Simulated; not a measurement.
Input and command of a calculation (plane waves; scalar-relativistic PAW potentials unless the input names others):

```yaml
crystal:
  lattice:
    - [4.9244131913, 0.0, 0.0]
    - [-2.4622065956, 4.2646669224, 0.0]
    - [0.0, 0.0, 5.9294412403]
  atoms:
    - { symbol: "Y", position: [0.3333333333, 0.6666666667, 0.3066053467] }
    - { symbol: "Y", position: [0.6666666667, 0.3333333333, 0.6933946533] }
    - { symbol: Pd, position: [0.3333333333, 0.6666666667, 0.7948310902] }
    - { symbol: Pd, position: [0.6666666667, 0.3333333333, 0.2051689098] }
    - { symbol: Pb, position: [0.0, 0.0, 0.0] }
basis:
  ecutwfc: 420
kpoints:
  mp_grid: { grid: [12, 12, 6] }
hamiltonian:
  xc: pbe
scf:
  occupations: { method: gaussian, width: 0.1 }
  max_iter: 1
output:
  forces: true
  eigenvalues: true
  stress: true
```

```bash
dft run input.yaml --threads 1 --pin off --max-ram 2560MiB --backend cpu --events-out ev --progress --plain --runs-dir out
```

Abridged log:
```
Pseudopotentials: kind: paw
Pseudopotential: Y, paw, valence charge 11, recommended cutoff 420 eV (normal)
Pseudopotential: Pd, paw, valence charge 18, recommended cutoff 420 eV (normal)
Pseudopotential: Pb, paw, valence charge 14, recommended cutoff 420 eV (normal)
Functional definition: PBE
Crystal: 5 atoms, lattice volume = 124.524 Å³
Basis set: ecut = 420 eV, 2413 PW (Γ), exchange–correlation on 72×72×80 points (8 copies of the dense FFT grid, shifted against one another)
Bands: 44, of which v1, the nominal top of the filled ones, is band 36 counted from 1 (35 counted from 0)
Symmetry: 12 space group operations
Space group: P-3m1 (ITA 164), of the structure as read, at distance tolerance 5.0e-5 Å
k-points: 100 of 864
Initial density: superposition of atomic densities (neutral atoms: chi_scale 0, normalization atom), corrected by the library's trained network
Initial wavefunctions: pseudopotential atomic-orbital guess
Functional: x = pbe(κ = 0.804, μ = 0.21951497), c = pbe(β = 0.06672455)
SCF iter   1: F=—  HF=-33552.615332 eV  |F-HF|=—  |Δ(HF+E_count)|=         —  Δρ=3.30e-3  dr2=2.17e-2  ethr=1.77e-3  ⟨swp⟩=5.2  Hψ=40834  notcnv=0
```

Problem. What should be changed?

Solution. The fault is too few SCF iterations (scf.max_iter: not typed → 1, the first being the value of the sound run). Setting it back cures it. The log, from which this was withheld above, says: «Error: did not converge after 1 iterations: dr2 = 2.17e-2 (threshold 1.00e-7), under the density mixer `msr1`, which `scf.mixing.algorithm: auto` chose by the deck's other keys (type `scf.mixing.algorithm: msr1` to keep it); raise `scf.max_iter`, which need not help a stalled SCF, or adjust the mixing (`scf.mixing`) or, under a smearing, its width (`scf.occupations.width` …» The run stopped without converging. A reference run on usual settings, whose relaxation ended at this geometry, converged, and the end of its own relaxation has pressure 0.00 GPa, largest force 0.003 eV/Å, no gap on the mesh.

The run took 10 s on 1 thread of Arm Neoverse V2, with other jobs on the host, peak memory 0.61 GiB.